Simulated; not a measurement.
## Ba2B4SeS8: reading a single point

```
CELL_PARAMETERS angstrom
6.94479 0.01381 -0.01262
3.45608 -8.19722 0.00855
2.26485 0.01514 -5.89432
ATOMIC_POSITIONS crystal
S 0.25884 0.02692 0.77837
S 0.28312 0.97843 0.26583
B 0.84498 0.74205 0.63610
B 0.59616 0.26605 0.13257
B 0.44679 0.05512 0.94978
B 0.48612 0.95452 0.46539
S 0.42370 0.26081 0.93853
S 0.70707 0.73767 0.44190
Ba 0.90869 0.29735 0.52670
Ba 0.24242 0.69107 0.03494
S 0.66440 0.08792 0.36282
S 0.78298 0.92038 0.82657
S 0.16048 0.55731 0.59376
S 0.72127 0.40954 0.08665
Se 0.07848 0.86591 0.55150
```

Level: PBE, no spin polarisation; 420 eV; 3×3×3 (shifted by 0.5, 0, 0 steps) mesh; fermi-dirac occupations (width 0.1 eV); the program, fixed geometry. The cell carries a charge of +2 e on a uniform background.

**Question.** Is there a gap?

**Answer.** Counting bands on this mesh leaves a gap of 0.25 eV, but it is narrow, so a finer mesh and a narrower smearing would have to settle it.

**Question.** Where is the largest force?

**Answer.** The largest is on S12: 5.37 eV/Å, components (-3.20, 0.47, -4.28). It makes 102° with the line to a nearest neighbour, B3 at 1.94 Å.

Origin: a cell with a point defect, so it need not be a known compound. Caveats: the k mesh is coarse if the cell is a metal; atoms or cell far from equilibrium; charged cell with a uniform background; the gap is not wide against the smearing.

Run time: the run behind this (15 atoms in its input) took 48 s (wall time) on 2 threads of Arm Neoverse N1, with a peak memory of 0.74 GiB. The command was `dft run input.yaml --threads 2 --pin off --max-ram 2560MiB --backend cpu --events-out ev --progress --plain --runs-dir out`. The host was shared, and the program was a development build.
